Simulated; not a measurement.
# Cl, settings compared

The input file (plane waves):

```yaml
crystal:
  lattice:
    - [3.106871, 2.115744, 0.0]
    - [3.106871, -2.115744, 0.0]
    - [0.0, 0.0, -8.194396]
  atoms:
    - { symbol: Cl, position: [0.1381, 0.8619, 0.8891] }
    - { symbol: Cl, position: [0.3619, 0.6381, 0.3891] }
    - { symbol: Cl, position: [0.8619, 0.1381, 0.1109] }
    - { symbol: Cl, position: [0.6381, 0.3619, 0.6109] }
  symmetry: { tolerance: 0.0003 }
kpoints:
  mp_grid: { grid: [5, 5, 3], shift: [0, 0, 0] }
magnetization:
  spin_polarized: false
scf:
  occupations: { method: fermi_dirac }
hamiltonian:
  pseudopotentials: { kind: paw }
  xc: pbe
basis:
  ecutwfc: 420
output:
  forces: true
  stress: true
  eigenvalues: true
```

Launch command:

```bash
dft run input.yaml --threads 1 --pin off --max-ram 2560MiB --backend cpu --events-out ev --progress --plain --runs-dir out
```

Origin of the cell: a known structure type with other elements, at an estimated volume, so it need not be a known compound.

The smearing width isn't typed, so it takes its default of 0.1 eV.

Output of this run (shortened):

```
SCF iter   1: F=—  HF=-4317.654395 eV  Δρ=1.60e-3  dr2=1.80e-3
SCF iter   2: F=—  HF=-4317.655081 eV  Δρ=8.75e-4  dr2=5.35e-4
SCF iter   3: F=—  HF=-4317.655083 eV  Δρ=1.70e-4  dr2=2.60e-5
SCF iter   4: F=—  HF=-4317.655088 eV  Δρ=5.39e-5  dr2=2.90e-6
SCF iter   5: F=—  HF=-4317.655091 eV  Δρ=1.88e-5  dr2=3.71e-7
SCF iter   6: F=-4317.655091 eV  HF=-4317.655091 eV  Δρ=2.63e-6  dr2=8.74e-9
SCF 1 converged in 6 iterations: F = -4317.655091 eV  dr2 = 8.74e-9
SCF converged after 6 iterations
Free energy (F): -4317.655091 eV
Harris-Foulkes:  -4317.655091 eV  (|F-HF|=8.31e-9)
Internal energy: -4317.654845 eV  (E = F + TS)
E sigma→0 (E₀):  -4317.654968 eV
Entropy (-TS):   -0.000246 eV (-0.061 meV/atom)
Fermi energy:    1.751920 eV
--- Per-component energies (eV) ---
  E_band       = -128.796567
  E_kinetic    = 633.916810
  E_local      = -1008.591847  (includes V_loc(G=0)·N_el)
  E_nonlocal   = 114.356281
  E_hartree    = 298.896222
  E_xc         = -423.071342
  E_vxc        = -480.726329  (∫ρ·V_xc dr)
  E_paw        = -2635.267190  (= ΣΔE_a)
  E_vpaw       = 14.455472  (= ΣTr[D̂ρ^β])
  E_aug_tail   = 0.000367  (compensation charges beyond the density's cutoff)
  E_ewald      = -1297.894145
  E_smearing   = -0.000246  (= −TS)
  Σ components = -4317.655091   (vs F -4317.655091, Δ=0.00e0)
--- Forces (eV/Å), atoms counted from 1 ---
  atom   1  Cl    -0.000000    -0.826587    -1.081067
  atom   2  Cl    -0.000000     0.826587    -1.081067
  atom   3  Cl    -0.000000     0.826587     1.081067
  atom   4  Cl    -0.000000    -0.826587     1.081067
  max |Σ_I F_I| component: 2.08e-17 eV/Å
--- Stress (GPa, compression-positive) ---
        2.096311       0.000000       0.000000
        0.000000      -2.385683       0.000000
        0.000000       0.000000      -6.669220
  P = ⅓ Tr σ = -2.3195 GPa (-23.195 kbar)
```

The same input was run again with these changes:

1. `hamiltonian.pseudopotentials` { kind: paw } → { kind: nc }; `hamiltonian.dispersion` default → d3bjatm
2. `scf.lower_state_search` default → full; `basis.xc_grid` default → 1
3. `scf.lower_state_search` default → full; `kpoints.mp_grid.grid` [5, 5, 3] → [2, 2, 2]
4. `scf.mixing` default → { algorithm: anderson, beta: 0.005, ndim: 1 }; `scf.max_iter` default → 100

| run | end | SCF iterations | P (GPa) | max force component (eV/Å) | moment (μB) | ΔE(σ→0) (meV/atom) |
| --- | --- | --- | --- | --- | --- | --- |
| base | converged | 6 | -2.32 | 1.081 | – | 0 |
| 1 | converged | 7 | -3.35 | 1.040 | – | – |
| 2 | converged | 12 | -2.32 | 1.081 | – | 0.00 |
| 3 | converged | 12 | -1.65 | 1.300 | – | 44.76 |
| 4 | converged | 37 | -2.32 | 1.081 | – | 0.00 |

Energies are compared only where functional, datasets, charge and starting cell are the same.

Not properties of the system: run 3 (too coarse or loose: `kpoints.mp_grid.grid` = [2, 2, 2]).

Run 1: the cutoff lies below the datasets' advice.

The base run took 1.9 s on 1 thread of Arm Neoverse V1, with other jobs on the host, peak memory 0.3 GiB, from the program's own first density.
